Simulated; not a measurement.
Method: DFT PBE, scalar-relativistic, plane waves, PAW. Settings: cutoff 420 eV, Γ-centred meshes spaced at most about 0.3 Å⁻¹, and about 0.25 Å⁻¹ or finer for metals (2π included), Gaussian smearing. Collinear spin in cells that started with moments and kept them past the coarse steps, no spin elsewhere.

Temperature and zero-point effects are left out. All come from trial cells, and lower structures may exist.

**Question.** These unrelaxed guesses for Ti3WN4 are each relaxed within their symmetry. Order them by the energy at which they end, lowest first.
A.

```
CELL_PARAMETERS angstrom
6.20419 0.00000 0.00000
-3.10209 5.37298 0.00000
0.00000 0.00000 3.03769
ATOMIC_POSITIONS crystal
Ti 0.00000 0.50000 0.50000
Ti 0.50000 0.00000 0.50000
Ti 0.50000 0.50000 0.50000
W 0.00000 0.00000 0.50000
N 0.83333 0.66667 0.00000
N 0.83333 0.16667 0.00000
N 0.33333 0.66667 0.00000
N 0.33333 0.16667 0.00000
```

B.

```
CELL_PARAMETERS angstrom
3.29584 0.00000 0.00000
0.00000 3.29584 0.00000
0.00000 0.00000 9.32205
ATOMIC_POSITIONS crystal
Ti 0.00000 0.00000 0.75000
Ti 0.50000 0.50000 0.00000
Ti 0.00000 0.00000 0.25000
W 0.50000 0.50000 0.50000
N 0.00000 0.00000 0.00000
N 0.50000 0.50000 0.25000
N 0.00000 0.00000 0.50000
N 0.50000 0.50000 0.75000
```

C.

```
CELL_PARAMETERS angstrom
4.66102 0.00000 0.00000
0.00000 4.66102 0.00000
0.00000 0.00000 4.66102
ATOMIC_POSITIONS crystal
Ti 0.50000 0.00000 0.50000
Ti 0.50000 0.50000 0.00000
Ti 0.00000 0.50000 0.50000
W 0.00000 0.00000 0.00000
N 0.00000 0.50000 0.00000
N 0.50000 0.50000 0.50000
N 0.00000 0.00000 0.50000
N 0.50000 0.00000 0.00000
```

**Answer.** C (ends in Pm-3m, 0 meV/atom), B (ends in P4/mmm, 19 meV/atom), A (ends in P-6m2, 71 meV/atom).

Spin–orbit coupling, which can matter for W, is left out. Cells relaxed within their symmetry can be saddle points. Some types were kept out of the candidates beforehand, so the set may lack a known form.

Run times: 3 of the runs behind this (PBE cell relaxation; inputs of 8 atoms) took 19 s to 2.7 min of wall time each, on one thread of Intel Xeon 6975P-C (Granite Rapids). Launch command: `dft run input.yaml --threads 1 --pin off --max-ram 2560MiB --backend cpu --events-out ev --progress --plain --runs-dir out`. The hosts were shared, so the times are rough. The program was a development build.
